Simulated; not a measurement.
Computed with DFT PBE, scalar-relativistic, plane waves, PAW. Settings: cutoff 420 eV, Γ-centred meshes spaced at most about 0.3 Å⁻¹, and about 0.25 Å⁻¹ or finer for metals (2π included), Gaussian smearing. No spin polarisation.

Temperature and zero-point effects are left out.

Question: Order these relaxed structures of Sr2B3 by energy, lowest first, with the energy over the lowest of them.
1.

```xyz
5
Lattice="3.3179 0.0000 0.0000 0.0000 3.3179 0.0000 0.0000 0.0000 8.5037" Properties=species:S:1:pos:R:3 pbc="T T T"
Sr    1.6590    0.0000    2.3540
Sr    0.0000    1.6590    6.1497
B     0.0000    0.0000    0.0000
B     1.6590    0.0000    7.9016
B     0.0000    1.6590    0.6021
```

2.

```xyz
5
Lattice="-2.7443 2.7443 4.3464 2.7443 -2.7443 4.3464 2.7443 2.7443 -4.3464" Properties=species:S:1:pos:R:3 pbc="T T T"
Sr    0.0000    2.7443    2.1732
Sr    2.7443    0.0000    2.1732
B     0.0000    0.0000    2.7778
B     0.0000    0.0000    5.9150
B     0.0000    0.0000    4.3464
```

Answer: 1 (0 meV/atom), 2 (256 meV/atom). Forms: cell 1 P-4m2; cell 2 I4/mmm. Counting B atoms around Sr (those within 1.25 times the shortest such distance or 1.15 times the sum of covalent radii; a plus sign parts nearer from farther groups): cell 1 has Sr 7; cell 2 has Sr 4+4. Cell 1 holds B–B nets (shortest 1.76 Å); cell 2 holds B–B units of three or more atoms (shortest 1.57 Å). Both come from invented guesses. Even the lowest of the cells shown lies +0.27 eV/atom against the elements.

Cells relaxed within their symmetry can be saddle points. Some candidate types were left out of the draw beforehand, so a known form may be missing.
